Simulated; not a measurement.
**TaW: can entropy hold this alloy together?**

The calculation used DFT PBE, scalar-relativistic, plane waves, PAW.

Plane waves to 420 eV, a k mesh through Γ of 5×5×5 on the computed 16-atom cell and Gaussian smearing (0.10 eV); no spin polarisation.

Cells of 16 atoms on a bcc lattice, 8 Ta, 8 W, each occupation relaxed without symmetry on a coarser mesh and computed once more. α is the first-shell Warren–Cowley parameter of unlike pairs (negative: unlike neighbours in excess, 0: random). ΔH counts from the elements in their standard crystals.

| cell | α | ΔH (meV/atom) | V (Å³/atom) | rms shift from sites (Å) |
| --- | --- | --- | --- | --- |
| 1 | 0.00 | -74 | 17.09 | 0.03 |
| 2 | -0.25 | -79 | 17.09 | 0.02 |
| 3 | 0.00 | -71 | 17.09 | 0.03 |

Task: Weigh the mixing energy against the ideal entropy.

Result: Ideal mixing gives S = −k_B Σ x ln x = 0.693 k_B per atom (5.8 J/(mol K)), worth 60 meV/atom at 1000 K. The cell nearest to random, 1, has ΔH = -74 meV/atom. It is already below the pure elements, so the rivals are ordered compounds, not the elements: strong attraction usually means ordering on cooling. ΔH includes the cost of putting the elements on this lattice where they prefer another, and what the coarser relaxation leaves, which can only raise it; vibrational entropy is left out.

Task: Does the alloy prefer like or unlike neighbours?

Result: Across α from -0.25 to 0.00 the energy spans 8 meV/atom, a slope of 25 meV/atom per unit of α. That is within the noise of mesh and relaxation (about 8 meV/atom), so these cells show no preference.

The final mesh leaves forces up to 0.05 eV/Å and stresses up to 1.4 GPa.

Spin–orbit coupling is left out, which can shift energies with elements as heavy as these.

Cost: 6 runs of about 27 core-minutes in all (earlier runs that led there not counted), on Arm Neoverse V2 (shared hosts).